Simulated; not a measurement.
The calculation used DFT PBE, scalar-relativistic, plane waves, PAW. All cells share a 420 eV cutoff and Γ-centred k meshes spaced about 0.3 Å⁻¹ or finer (0.25 for metals, 2π included). No spin polarisation.

These are static total energies at zero pressure.

Two forms of Si3N2 were relaxed alike.

A.

```cif
data_structure
_symmetry_space_group_name_H-M 'P-3m1'
_symmetry_Int_Tables_number 164
_cell_length_a 2.8861
_cell_length_b 2.8861
_cell_length_c 19.7757
_cell_angle_alpha 90.000
_cell_angle_beta 90.000
_cell_angle_gamma 120.000
_cell_volume 142.66
loop_
_atom_site_label
_atom_site_type_symbol
_atom_site_symmetry_multiplicity
_atom_site_Wyckoff_symbol
_atom_site_fract_x
_atom_site_fract_y
_atom_site_fract_z
_atom_site_occupancy
Si1 Si 2 c 0.00000 0.00000 0.93929 1
Si2 Si 2 d 0.33333 0.66667 0.67381 1
Si3 Si 2 d 0.33333 0.66667 0.55096 1
N1 N 2 d 0.66667 0.33333 0.91078 1
N2 N 2 c 0.00000 0.00000 0.70254 1
```

B.

```cif
data_structure
_symmetry_space_group_name_H-M 'R-3m:H'
_symmetry_Int_Tables_number 166
_cell_length_a 2.8595
_cell_length_b 2.8595
_cell_length_c 28.6249
_cell_angle_alpha 90.000
_cell_angle_beta 90.000
_cell_angle_gamma 120.000
_cell_volume 202.70
loop_
_atom_site_label
_atom_site_type_symbol
_atom_site_symmetry_multiplicity
_atom_site_Wyckoff_symbol
_atom_site_fract_x
_atom_site_fract_y
_atom_site_fract_z
_atom_site_occupancy
Si1 Si 3 b 0.66667 0.33333 0.83333 1
Si2 Si 6 c 0.00000 0.00000 0.91016 1
N1 N 6 c 0.33333 0.66667 0.93122 1
```

Task: Which form is favoured at zero pressure, and by what margin per atom?

Result: A is lower, by 126 meV/atom. A has space group P-3m1 (No. 164), 14.3 Å³/atom and no gap on its mesh; B has space group R-3m (No. 166), 13.5 Å³/atom and no gap. Counting N atoms around Si (those within 1.25 times the shortest such distance or 1.15 times the sum of covalent radii, 1.27 where that leaves under three; the shortest distance is added where it exceeds 1.18 times the sum of covalent radii; a slash parts the counts of unlike sites), A has Si 3/3 from 3.4 Å and B has Si 3/6 from 3.3 Å. A holds Si–Si pairs (shortest 2.40 Å); in B the shortest Si–Si distance is 2.75 Å, near bonding range too. Both come from trial cells of a structure search, whose lowest cell (Cmc2_1, 14.0 Å³/atom) lies 163 meV/atom below the lower of the two.

Weakly bound directions are ill-defined at this level, which has no dispersion term (P-3m1, R-3m), and this can change margins and order among such cells. Trial moments fell under 0.15 μB along the way in P-3m1 and R-3m; another start might hold them. Cells relaxed within their symmetry can be saddle points. Some structure types and database cells were kept out of the candidates from the start, so a known form may be missing.

Wall-clock times with 5 to 10 atoms in the input, where recorded: PBE single point (4 runs), 10 to 11 s each; PBE cell relaxation (3 runs), 26 s to 2.4 min each. They ran on one thread of Arm Neoverse V1. Launch command: `dft run input.yaml --threads 1 --pin off --max-ram 2560MiB --backend cpu --events-out ev --progress --plain --runs-dir out`. Each time covers all that its run computed. The hosts were shared, so the times are rough. The program was a development build.
